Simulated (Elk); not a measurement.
## Doping ZnCu through the nuclear charge of Cu

The nuclei carry fractional charges, and the cell as many electrons: an alchemical model of alloying.

The cell is held:

```
cell (Å)
  2.8459 0.0000 0.0000
  0.0000 2.8459 0.0000
  0.0000 0.0000 2.8459
atom  nuclear charge  fractional position
  1  29.00  0.0000 0.0000 0.0000
  2  30.00  0.5000 0.5000 0.5000
```

The cell is a prototype at a set volume, not relaxed; it needn't be the stable phase.

Level of theory: DFT with PBE, scalar-relativistic, in Elk 11.2.3 (with local patches); a Γ-centred 12×12×12 k mesh, Fermi–Dirac smearing of 0.054 eV, R·Kmax = 7.5, lmax = 8, sphere radii Cu 2.21, Zn 2.21 bohr, no spin polarisation. all-electron APW+lo with Dirac cores.

Elk's basis wasn't converged run by run.

Atom 1 changes charge, and the electrons follow. A fractional atom takes the basis of the next heavier element. The Zn 3s level counts as depth below the Fermi level (valence top where gapped). N(EF) comes from the interpolated density of states, gaps from the mesh and a band path.

```json
{"charges": "28.00 (Ni)", "gap (eV)": "0.00", "N(EF), interpolated DOS (states/eV/atom)": "?", "sphere electrons − Z, atom 1": "-1.073", "interstitial electrons": "2.358", "Zn 3s (eV)": "126.06"}
{"charges": "28.50 (Ni–Cu)", "gap (eV)": "0.00", "N(EF), interpolated DOS (states/eV/atom)": "0.38", "sphere electrons − Z, atom 1": "-1.048", "interstitial electrons": "2.339", "Zn 3s (eV)": "126.14"}
{"charges": "28.75 (Ni–Cu)", "gap (eV)": "0.00", "N(EF), interpolated DOS (states/eV/atom)": "0.29", "sphere electrons − Z, atom 1": "-1.048", "interstitial electrons": "2.337", "Zn 3s (eV)": "126.42"}
{"charges": "29.00 (Cu)", "gap (eV)": "0.00", "N(EF), interpolated DOS (states/eV/atom)": "0.25", "sphere electrons − Z, atom 1": "-1.060", "interstitial electrons": "2.343", "Zn 3s (eV)": "126.45"}
{"charges": "29.25 (Cu–Zn)", "gap (eV)": "0.00", "N(EF), interpolated DOS (states/eV/atom)": "0.20", "sphere electrons − Z, atom 1": "-1.085", "interstitial electrons": "2.358", "Zn 3s (eV)": "126.82"}
{"charges": "29.50 (Cu–Zn)", "gap (eV)": "0.00", "N(EF), interpolated DOS (states/eV/atom)": "0.15", "sphere electrons − Z, atom 1": "-1.122", "interstitial electrons": "?", "Zn 3s (eV)": "127.26"}
```

**Question.** Fill in "interstitial electrons" for the row "29.50 (Cu–Zn)".

**Answer.** 2.382.

**Question.** Give the missing entry: row "28.00 (Ni)", column "N(EF), interpolated DOS (states/eV/atom)".

**Answer.** 0.50.

**Question.** Test the rigid-band picture on the row 28.75 (Ni–Cu).

**Answer.** It removes 0.25 electrons a cell. With a mean N(EF) of 0.54 states/eV a cell, rigid bands would move the Fermi level by -0.46 eV. The Zn 3s level deepens by -0.03 eV. The two needn't agree, since the added charge also shifts the potential at the watched atom.

Run times: 6 timed runs behind this (inputs of 2 atoms) took 27 to 36 s of wall time each (median 30 s), on one thread of Arm Neoverse V1. Launch command: `OMP_NUM_THREADS=1 elk`. The hosts were shared with other jobs, which can slow a run.
